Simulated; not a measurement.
Relaxed sheet of InSe (a trial structure of the M2X2 type), cell area A = 14.044 Å²:

```xyz
4
Lattice="4.0270 0.0000 0.0000 -2.0135 3.4875 0.0000 0.0000 0.0000 34.0000" Properties=species:S:1:pos:R:3 pbc="T T F"
In    0.0000    0.0000   18.3976
In    0.0000    0.0000   15.6024
Se    0.0000    2.3250   19.6932
Se    0.0000    2.3250   14.3068
```

Theory: DFT PBE+D3(BJ), scalar-relativistic, plane waves, PAW. Settings: cutoff 420 eV, Γ-centred mesh 12×12×1 on the computed 4-atom cell, Gaussian smearing of 0.02 eV; no spin polarisation. The sheet is isolated along c (Coulomb cut-off).

Under biaxial strain, atoms relaxed, stress positive in compression; ΔE is the free energy at this smearing, of which the stress is the derivative:

| strain (%) | σxx (N/m) | σyy (N/m) | ΔE (meV/cell) | thickness (Å) |
| --- | --- | --- | --- | --- |
| -2 | 1.455 | 1.455 | 24.31 | 5.468 |
| +2 | -1.215 | -1.215 | 22.78 | 5.295 |

Q: Which in-plane elastic constants follow from the stresses?

A: With εxx = εyy = ε the tension along x is (C11 + C12)ε. The central difference gives C11 + C12 = (1.455 − (-1.215))/0.04 = 66.8 N/m and C22 + C12 = 66.8 N/m. The layer modulus for a change of area, (C11 + C22 + 2C12)/4, is 33.4 N/m.

Q: Do the energies agree?

A: The second difference [ΔE(−ε) + ΔE(+ε)]/(A·ε²) = (24.31 + 22.78) meV/(14.044 Å² × 0.0004) × 16.02 N/m per eV/Å² = 134.3 N/m should equal C11 + C22 + 2C12 = 133.5 N/m; they differ by 0.6 %, so the two routes agree. The stress in compression and in tension differ in size because of the third-order constants.

Q: The unstrained thickness between the outer atoms is 5.386 Å. How does it respond?

A: d ln t/dε = (5.295 − 5.468)/(5.386 × 0.04) = -0.80: the sheet thins as it is stretched, as its bonds turn towards the plane.

Q: The gap on the k mesh is 1.972 eV at −2 %, 1.628 eV unstrained and 1.285 eV at +2 %. What is its slope?

A: On the stretched side -172 meV a percent, on the compressed side -172 meV a percent.

The sheet is soft in its plane and stiffens under compression, as expected of an anharmonic bond potential that is steeper on the short side. Its softness probably owes much to the buckled In-Se framework, which takes up part of the strain by changing bond angles rather than bond lengths. The thinning under tension fits this picture.

The gap falls almost linearly from 1.972 to 1.285 eV between the two strained cells. In this family the conduction-band edge is largely an antibonding mixture of In s and Se p states. Stretching weakens that overlap and lowers the edge, which is the likely main cause of the narrowing, though shifts of the Se p-derived valence states also contribute. The absolute gaps are well below the quasiparticle gap expected of a single layer, since a semilocal functional lacks the derivative discontinuity; the strain slope should be more reliable than the gap itself.

Equal biaxial strain fixes only the sum of C11 and C12, so neither Young's modulus nor the in-plane Poisson ratio follows.

Wall-clock times with 4 atoms in the input, where recorded: PBE+D3(BJ) cell relaxation, 35 s on 2 threads of Intel Xeon Platinum 8488C (Sapphire Rapids); PBE+D3(BJ) relaxation (5 runs), 77 s to 2.4 min each on 2 threads of Intel Xeon Platinum 8259CL (Skylake/Cascade Lake). Launch command: `dft run input.yaml --threads 2 --pin off --max-ram 5120MiB --backend cpu --events-out ev --progress --plain --runs-dir out`. This isn't a like-for-like benchmark. The hosts were shared with other jobs. The program was a development build.
